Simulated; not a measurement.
The cell is a free-standing honeycomb monolayer of PbS; cell and atoms were relaxed with r2SCAN. The sheet's in-plane cell has a = 3.898 Å, b = 3.898 Å (γ = 120.0°), and its outermost atoms lie 1.44 Å apart along the normal. Pb is surrounded by 3 S at 2.67 Å; S is surrounded by 3 Pb at 2.67 Å.

```
CELL_PARAMETERS angstrom
3.89774 0.00000 0.00000
-1.94887 3.37554 0.00000
0.00000 0.00000 26.66738
ATOMIC_POSITIONS crystal
Pb 0.33333 0.66667 0.28051
S 0.66667 0.33333 0.33447
```
Two periodic directions, a and b.

The questions ask for values computed with a plane-wave code on this geometry. Simulation only: non-magnetic, and no claim that this is the phase found in nature.

Task: What gap does PBE give, and where are the band edges?

Result: With PBE the valence top lies at K–Γ (0.60 of the way from K) and the conduction bottom at Γ, 2.17 eV higher; the smallest vertical gap, at Γ, is 2.30 eV.

Task: Estimate the gap with LDA on 12×12×1.

Result: LDA gives an indirect gap of 2.05 eV, from k = (-1/8, 0.240, 0) to Γ; the least direct gap is 2.19 eV at Γ. The gap differs by -0.12 eV from PBE's.

Task: How does the gap change from PBE to HSE06+SOC (6×6×1)?

Result: The HSE06+SOC gap is indirect, 2.79 eV (k = (-1/8, 0.240, 0) to Γ), below the direct gap of 2.90 eV at Γ. Spin-orbit coupling itself accounts for -0.11 eV. The gap differs by +0.62 eV from PBE's.

Task: What does PBE0 give for the gap (6×6×1 mesh)?

Result: The PBE0 gap is indirect, 3.59 eV (k = (-1/8, 0.240, 0) to Γ), below the direct gap of 3.73 eV at Γ. The gap differs by +1.42 eV from PBE's.

Task: Order these levels by the gap that they give, smallest first.
A. PBE
B. PBE0
C. LDA
D. r2SCAN0
E. HSE06
F. r2SCAN

Result: C (2.05 eV), A (2.17 eV), F (2.57 eV), E (2.90 eV), B (3.59 eV), D (3.85 eV).

Only the levels marked +SOC include spin-orbit coupling.

Where an edge lies off the special points, it is a point of the mesh or the k point where a search put PBE's edge or least direct gap, reused for the other functionals, whose own edges may lie a little apart; PBE's own value is read along its path and can be a few hundredths of an eV high.

Coordinates of k points refer to the reciprocal vectors of the primitive cell of the runs.

The meshes of the hybrids are coarse, so their gaps aren't converged to the digits shown.

Set aside, since their points miss a band edge that the other levels read or their mesh is too coarse: LC-ωPBE.

Timing: 9 timed runs behind this (inputs of 2 atoms) needed 5.4 to 58 s of wall time each (median 41 s), on 2 threads of AMD EPYC 7R13 (Zen 3), plus one NVIDIA H100 GPU for 6 of the runs. Among them: LDA single point, 5.4 s on 2 threads; PBE band structure, 6.6 s on 2 threads; r2SCAN0 single point, 38 s on one NVIDIA H100 GPU, with 2 threads; HSE06 single point, 41 s on one NVIDIA H100 GPU, with 2 threads; PBE relaxation, 48 s on one NVIDIA H100 GPU, with 2 threads; PBE0 single point, 58 s on one NVIDIA H100 GPU, with 2 threads. This isn't a like-for-like benchmark. The hosts were shared, so the times are rough. The program was a development build.
